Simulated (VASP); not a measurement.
# GaP (P6_3mc) in VASP: band structure with PBEsol

Aim: the band structure of GaP with PBEsol.

All numbers are computed with VASP 6.6.1; they aren't measurements. Logs are shortened: lines on timing, memory, paths and dates and some standing lists are left out, and cuts for length are marked.

**1. Starting point**

The structure is hexagonal, space group P6_3mc (No. 186). The conventional cell has a = 3.830 Å, b = 3.830 Å, c = 6.320 Å, α = 90.00°, β = 90.00°, γ = 120.00°. Around Ga (site symmetry 3m) lie 4 P at 2.34 to 2.38 Å. Around P (site symmetry 3m) lie 4 Ga at 2.34 to 2.38 Å.

The cell was built by a generator and needn't be a form met in nature.

**2. Band structure, PBEsol**

POSCAR

```
GaP
1.0
    3.8300000000      0.0000000000      0.0000000000
   -1.9150000000      3.3168773000      0.0000000000
    0.0000000000      0.0000000000      6.3200000000
Ga P
2 2
Direct
    0.3333333300      0.6666666700      0.0000000000
    0.6666666700      0.3333333300      0.5000000000
    0.3333333300      0.6666666700      0.3770000000
    0.6666666700      0.3333333300      0.8770000000
```

INCAR.step1

```
SYSTEM = GaP
ALGO     = Fast           ! electronic algorithm
EDIFF    = 1E-6           ! SCF threshold, eV
ENCUT    = 520            ! plane-wave cutoff, eV
GGA      = PS             ! functional
ISIF     = 2              ! what is computed and relaxed
ISMEAR   = 0              ! smearing method
LASPH    = .True.         ! aspherical terms in the spheres
LCHARG   = .True.         ! write CHGCAR
LREAL    = .False.        ! projectors in reciprocal space
LWAVE    = .False.        ! write WAVECAR
NELM     = 100            ! most SCF steps
PREC     = Accurate       ! precision mode
SIGMA    = 0.02           ! smearing width, eV
```

KPOINTS.step1

```
k-points
0
Gamma
  8 8 4
  0 0 0
```

INCAR.step2

```
SYSTEM = GaP
ALGO     = Fast           ! electronic algorithm
EDIFF    = 1E-6           ! SCF threshold, eV
ENCUT    = 520            ! plane-wave cutoff, eV
GGA      = PS             ! functional
ICHARG   = 11             ! starting density
ISIF     = 2              ! what is computed and relaxed
ISMEAR   = 0              ! smearing method
LASPH    = .True.         ! aspherical terms in the spheres
LCHARG   = .False.        ! write CHGCAR
LREAL    = .False.        ! projectors in reciprocal space
LWAVE    = .False.        ! write WAVECAR
NELM     = 100            ! most SCF steps
PREC     = Accurate       ! precision mode
SIGMA    = 0.05           ! smearing width, eV
```

KPOINTS.step2

```
path GMKGALHA,LM,KH
15
line-mode
reciprocal
 0.0000000000  0.0000000000  0.0000000000  G
 0.5000000000  0.0000000000  0.0000000000  M

 0.5000000000  0.0000000000  0.0000000000  M
 0.3333333333  0.3333333333  0.0000000000  K

 0.3333333333  0.3333333333  0.0000000000  K
 0.0000000000  0.0000000000  0.0000000000  G

 0.0000000000  0.0000000000  0.0000000000  G
 0.0000000000  0.0000000000  0.5000000000  A

 0.0000000000  0.0000000000  0.5000000000  A
 0.5000000000  0.0000000000  0.5000000000  L

 0.5000000000  0.0000000000  0.5000000000  L
 0.3333333333  0.3333333333  0.5000000000  H

 0.3333333333  0.3333333333  0.5000000000  H
 0.0000000000  0.0000000000  0.5000000000  A

 0.5000000000  0.0000000000  0.5000000000  L
 0.5000000000  0.0000000000  0.0000000000  M

 0.3333333333  0.3333333333  0.0000000000  K
 0.3333333333  0.3333333333  0.5000000000  H
```

Potentials or basis: VASP PAW PBE potentials, release 64 (Ga_d, P).

Run with:

```console
cat potpaw_PBE.64/Ga_d/POTCAR potpaw_PBE.64/P/POTCAR > POTCAR
cp INCAR.step1 INCAR
cp KPOINTS.step1 KPOINTS
mpirun -np 1 vasp_std > vasp.out
cp INCAR.step2 INCAR
cp KPOINTS.step2 KPOINTS
mpirun -np 1 vasp_std > vasp.out
```

OUTCAR:

```text
SYSTEM = GaP
   EDIFF = 1E-6
   ENCUT = 520
   GGA = PS
   ICHARG = 11
   ISIF = 2
   ISMEAR = 0
   LASPH = .True.
   LREAL = .False.
   NELM = 100
   PREC = Accurate

 ion  position               nearest neighbor table
   1  0.333  0.667  0.000-   4 2.34   4 2.34   4 2.34   3 2.38
   2  0.667  0.333  0.500-   3 2.34   3 2.34   3 2.34   4 2.38
   3  0.333  0.667  0.377-   2 2.34   2 2.34   2 2.34   1 2.38
   4  0.667  0.333  0.877-   1 2.34   1 2.34   1 2.34   2 2.38

  LATTYP: Found a hexagonal cell.
 ALAT       =     3.8300000000
 C/A-ratio  =     1.6501305483

  Lattice vectors:

 A1 = (   3.8300000000,   0.0000000000,   0.0000000000)
 A2 = (  -1.9150000000,   3.3168773000,   0.0000000000)
 A3 = (   0.0000000000,   0.0000000000,   6.3200000000)

Analysis of symmetry for initial positions (statically):
=====================================================================
 Subroutine PRICEL returns:
 Original cell was already a primitive cell.

 Routine SETGRP: Setting up the symmetry group for a
 hexagonal supercell.

 Subroutine GETGRP returns: Found 12 space group operations
 (whereof  6 operations were pure point group operations)
 out of a pool of 24 trial point group operations.

The static configuration has the point symmetry C_3v.
 The point group associated with its full space group is C_6v.

Analysis of symmetry for dynamics (positions and initial velocities):
=====================================================================
 Subroutine PRICEL returns:
 Original cell was already a primitive cell.

 Routine SETGRP: Setting up the symmetry group for a
 hexagonal supercell.

 Subroutine GETGRP returns: Found 12 space group operations
 (whereof  6 operations were pure point group operations)
 out of a pool of 24 trial point group operations.

The dynamic configuration has the point symmetry C_3v.
 The point group associated with its full space group is C_6v.

 Subroutine INISYM returns: Found 12 space group operations
 (whereof  6 operations are pure point group operations),
 and found     1 'primitive' translations

----------------------------------------------------------------------------------------

                                     Primitive cell

  volume of cell :      80.2870

  direct lattice vectors                    reciprocal lattice vectors
     3.830000000  0.000000000  0.000000000     0.261096606  0.150744195  0.000000000
    -1.915000000  3.316877300  0.000000000     0.000000000  0.301488391  0.000000000
     0.000000000  0.000000000  6.320000000     0.000000000  0.000000000  0.158227848

  length of vectors
     3.830000000  3.830000003  6.320000000     0.301488391  0.301488391  0.158227848

  position of ions in fractional coordinates (direct lattice)
     0.333333330  0.666666670  0.000000000
     0.666666670  0.333333330  0.500000000
     0.333333330  0.666666670  0.377000000
     0.666666670  0.333333330  0.877000000

  ion indices of the primitive-cell ions
   primitive index   ion index
                 1           1
                 2           2
                 3           3
                 4           4

----------------------------------------------------------------------------------------

 KPOINTS: path GMKGALHA,LM,KH

Interpolating k-points between supplied coordinates.

 Line segments in fractional coordinates (reciprocal lattice):
    0.000000  0.000000  0.000000  ...  0.500000  0.000000  0.000000
    0.500000  0.000000  0.000000  ...  0.333333  0.333333  0.000000
    0.333333  0.333333  0.000000  ...  0.000000  0.000000  0.000000
    0.000000  0.000000  0.000000  ...  0.000000  0.000000  0.500000
    0.000000  0.000000  0.500000  ...  0.500000  0.000000  0.500000
    0.500000  0.000000  0.500000  ...  0.333333  0.333333  0.500000
    0.333333  0.333333  0.500000  ...  0.000000  0.000000  0.500000
    0.500000  0.000000  0.500000  ...  0.500000  0.000000  0.000000
    0.333333  0.333333  0.000000  ...  0.333333  0.333333  0.500000

 Generated    15 points on each line segment, for a total of    135 k-points:

 Following reciprocal coordinates:
            Coordinates               Weight
  0.000000  0.000000  0.000000      0.007407
  0.035714  0.000000  0.000000      0.007407
  0.071429  0.000000  0.000000      0.007407
  0.107143  0.000000  0.000000      0.007407
  0.142857  0.000000  0.000000      0.007407
  0.178571  0.000000  0.000000      0.007407
[... 16 lines left out ...]
  0.416667  0.166667  0.000000      0.007407
  0.404762  0.190476  0.000000      0.007407
 [... further k-points ...]
   k-points           NKPTS =    135   k-points in BZ     NKDIM =    135   number of bands    NBANDS=     22
   number of dos      NEDOS =    301   number of ions     NIONS =      4
   total plane-waves  NPLWV =  37632
   dimension x,y,z NGX =    28 NGY =   28 NGZ =   48
   dimension x,y,z NGXF=    56 NGYF=   56 NGZF=   96
   ions per type =               2   2
   NGX,Y,Z   is equivalent  to a cutoff of  12.15, 12.15, 12.63 a.u.
   NGXF,Y,Z  is equivalent  to a cutoff of  24.31, 24.31, 25.25 a.u.
 SYSTEM =  GaP
   PREC   = accura    normal or accurate (medium, high low for compatibility)
   ISTART =      0    job   : 0-new  1-cont  2-samecut
   ICHARG =     11    charge: 1-file 2-atom 10-const
   ISPIN  =      1    spin polarized calculation?
   LNONCOLLINEAR =      F non collinear calculations
   LSORBIT =      F    spin-orbit coupling
   LASPH  =      T    aspherical Exc in radial PAW
   ENCUT  =  520.0 eV  38.22 Ry    6.18 a.u.   7.12  7.12 11.75*2*pi/ulx,y,z
   NELM   =    100;   NELMIN=  2; NELMDL=  0     # of ELM steps
   EDIFF  = 0.1E-05   stopping-criterion for ELM
   LREAL  =      F    real-space projection
   EDIFFG = 0.1E-04   stopping-criterion for IOM
   NSW    =      0    number of steps for IOM
   IBRION =     -1    ionic relax: 0-MD 1-quasi-New 2-CG
   NFREE  =      0    steps in history (QN), initial steepest desc. (CG)
   ISIF   =      2    stress and relaxation
   ISYM   =      2    0-nonsym 1-usesym 2-fastsym
   POTIM  = 0.5000    time-step for ionic-motion
   TEBEG  =    0.0;   TEEND  =   0.0 temperature during run
   PSTRESS=    0.0 pullay stress
   NELECT =      36.0000    total number of electrons
   NUPDOWN=      -1.0000    fix difference up-down
   EMIN   =  10.00;   EMAX   =-10.00  energy-range for DOS
   EFERMI =   0.00;   METHOD = LEGACY
   ISMEAR =     0;   SIGMA  =   0.05  broadening in eV -4-tet -1-fermi 0-gaus
   EFERMI_NEDOS =   21; number of points for ismear=-14 and -15
   IALGO  =     68    algorithm
   IMIX   =      4    mixing-type and parameters
     AMIX     =   0.40;   BMIX     =  1.00
     AMIX_MAG =   1.60;   BMIX_MAG =  1.00
  volume/ion in A,a.u.               =      20.07       135.45
  Fermi-wavevector in a.u.,A,eV,Ry     =   1.253027  2.367878 21.362205  1.570078
  Thomas-Fermi vector in A             =   2.386900
   LORBIT       =      0    0 simple, 1 ext, 2 COOP (PROOUT), +10 PAW based schemes
   GGA     = PS    functional components
   LHFCALC =     F    Hartree Fock is set to
   AEXX    =    0.0000 exact exchange contribution
   IVDW    =     0    specifies the selected vdW correction
   LEPSILON=     F    determine dielectric tensor
   LRPA    =     F    only Hartree local field effects (RPA)
 non-spin polarized calculation
 RMM-DIIS sequential band-by-band and
 Gauss-broadening in eV      SIGMA  =   0.05
  energy-cutoff  :      520.00
  volume of cell :       80.29
 maximum number of plane-waves:      2196

 number of electron      35.9999983 magnetization

 Free energy of the ion-electron system (eV)
  ---------------------------------------------------
  ext. energy  EPLUGINS =         0.00000000
  ---------------------------------------------------
  free energy    TOTEN  =       -18.38703127 eV

  energy without entropy =      -18.38703127  energy(sigma->0) =      -18.38703127

 E-fermi :   4.9575     XC(G=0): -10.0528

 val. band max:        4.7226518173   @ k =   0.0000   0.0000   0.0000
 cond. band min:       6.0206581057   @ k =   0.0000   0.0000   0.0000
 fundamental gap:      1.2980062884
 Fermi energy:         4.9575022162

 k-point     1 :       0.0000    0.0000    0.0000
  band No.  band energies     occupation
      1      -9.9916      2.00000
      2      -9.9038      2.00000
      3      -9.9035      2.00000
      4      -9.9035      2.00000
      5      -9.8892      2.00000
      6      -9.8892      2.00000
[... 14 lines left out ...]
     21       8.3442      0.00000
     22       8.3469      0.00000

 k-point     2 :       0.0357    0.0000    0.0000
  band No.  band energies     occupation
      1      -9.9920      2.00000
      2      -9.9048      2.00000
      3      -9.9033      2.00000
      4      -9.9030      2.00000
      5      -9.8886      2.00000
      6      -9.8886      2.00000
[... 14 lines left out ...]
     21       8.3232      0.00000
     22       8.4100      0.00000

 k-point     3 :       0.0714    0.0000    0.0000
  band No.  band energies     occupation
      1      -9.9931      2.00000
      2      -9.9088      2.00000
      3      -9.9020      2.00000
      4      -9.9017      2.00000
      5      -9.8870      2.00000
      6      -9.8870      2.00000
[... 14 lines left out ...]
     21       8.2595      0.00000
     22       8.4898      0.00000

 k-point     4 :       0.1071    0.0000    0.0000
  band No.  band energies     occupation
      1      -9.9951      2.00000
      2      -9.9151      2.00000
      3      -9.9001      2.00000
      4      -9.8996      2.00000
      5      -9.8843      2.00000
      6      -9.8843      2.00000
[... 14 lines left out ...]
     21       8.2702      0.00000
     22       8.6515      0.00000

 k-point     5 :       0.1429    0.0000    0.0000
  band No.  band energies     occupation
      1      -9.9977      2.00000
      2      -9.9232      2.00000
      3      -9.8976      2.00000
      4      -9.8969      2.00000
      5      -9.8809      2.00000
      6      -9.8806      2.00000
[... 417 lines left out ...]
 k-point    22 :       0.4286    0.1429    0.0000
  band No.  band energies     occupation
      1     -10.0204      2.00000
      2      -9.9972      2.00000
      3      -9.8830      2.00000
      4      -9.8704      2.00000
      5      -9.8517      2.00000
      6      -9.8439      2.00000
[... 14 lines left out ...]
     21       8.6371      0.00000
     22       9.9241      0.00000

 k-point    23 :       0.4167    0.1667    0.0000
  band No.  band energies     occupation
      1     -10.0188      2.00000
      2      -9.9977      2.00000
      3      -9.8840      2.00000
      4      -9.8684      2.00000
      5      -9.8525      2.00000
      6      -9.8446      2.00000
[... 14 lines left out ...]
     21       8.8802      0.00000
     22      10.1121      0.00000

 k-point    24 :       0.4048    0.1905    0.0000
  band No.  band energies     occupation
      1     -10.0171      2.00000
      2      -9.9984      2.00000
      3      -9.8850      2.00000
      4      -9.8663      2.00000
      5      -9.8532      2.00000
      6      -9.8456      2.00000
[... 14 lines left out ...]
     21       9.0923      0.00000
     22      10.3437      0.00000

 [... further k-points ...]
[... 5 lines left out ...]
  --------------------------------------------------------------------------------------
  -------------------------------------------------------------------------------------
  Total        2.5276729      2.5276729     -0.0167116      0.0000000      0.0000000     -0.0000000
  in kB       50.4412912     50.4412913     -0.3334904      0.0000000      0.0000000     -0.0000000
  external PRESSURE =      33.5163640 kB  Pullay stress =       0.0000000 kB

 VOLUME and BASIS-vectors are now :
 -----------------------------------------------------------------------------
  energy-cutoff  :      520.00
  volume of cell :       80.29
      direct lattice vectors                 reciprocal lattice vectors
     3.830000000  0.000000000  0.000000000     0.261096606  0.150744195  0.000000000
    -1.915000000  3.316877300  0.000000000     0.000000000  0.301488391  0.000000000
     0.000000000  0.000000000  6.320000000     0.000000000  0.000000000  0.158227848

 POSITION                                       TOTAL-FORCE (eV/Angst)
 -----------------------------------------------------------------------------------
     -0.00000      2.21125      0.00000         0.000000     -0.000000      0.381967
      1.91500      1.10563      3.16000        -0.000000     -0.000000      0.381967
     -0.00000      2.21125      2.38264         0.000000      0.000000     -0.381967
      1.91500      1.10563      5.54264         0.000000      0.000000     -0.381967
 -----------------------------------------------------------------------------------
    total drift:                               -0.000008      0.000005     -0.080606

  FREE ENERGIE OF THE ION-ELECTRON SYSTEM (eV)
  ---------------------------------------------------
  free  energy   TOTEN  =       -18.3870312734 eV

  energy  without entropy=      -18.3870312734  energy(sigma->0) =      -18.38703127
```

Run time: 1.7 min. Hardware: 1 thread of Intel Xeon 6975P-C (Granite Rapids), shared host; peak memory 0.32 GiB.

Results:

```
Band gap on the k mesh  : 1.30 eV, direct
Band gap along the path : 1.30 eV, direct
```

Levels at the corners of the path, in eV from the valence-band top:
```csv
point,band 16,band 17,band 18,band 19,band 20,band 21
Γ,-0.09,0.00,0.00,1.30,1.87,3.62
M,-2.79,-2.47,-1.25,1.41,2.84,3.76
M,-2.79,-2.47,-1.25,1.41,2.84,3.76
K,-3.13,-3.13,-2.97,2.14,5.02,5.02
K,-3.13,-3.13,-2.97,2.14,5.02,5.02
Γ,-0.09,0.00,0.00,1.30,1.87,3.62
Γ,-0.09,0.00,0.00,1.30,1.87,3.62
A,-0.70,-0.70,-0.70,2.08,2.08,4.38
A,-0.70,-0.70,-0.70,2.08,2.08,4.38
L,-2.16,-2.15,-2.15,1.64,1.64,2.92
L,-2.16,-2.15,-2.15,1.64,1.64,2.92
H,-4.06,-1.72,-1.72,2.43,2.43,4.75
H,-4.06,-1.72,-1.72,2.43,2.43,4.75
A,-0.70,-0.70,-0.70,2.08,2.08,4.38
L,-2.16,-2.15,-2.15,1.64,1.64,2.92
M,-2.79,-2.47,-1.25,1.41,2.84,3.76
K,-3.13,-3.13,-2.97,2.14,5.02,5.02
H,-4.06,-1.72,-1.72,2.43,2.43,4.75
```

Caveat: the log is that of the step along the path at fixed density, whose energy, stress, charges and moments have no meaning; the PAW data sets were made with another functional, which shifts forces and pressure a little.
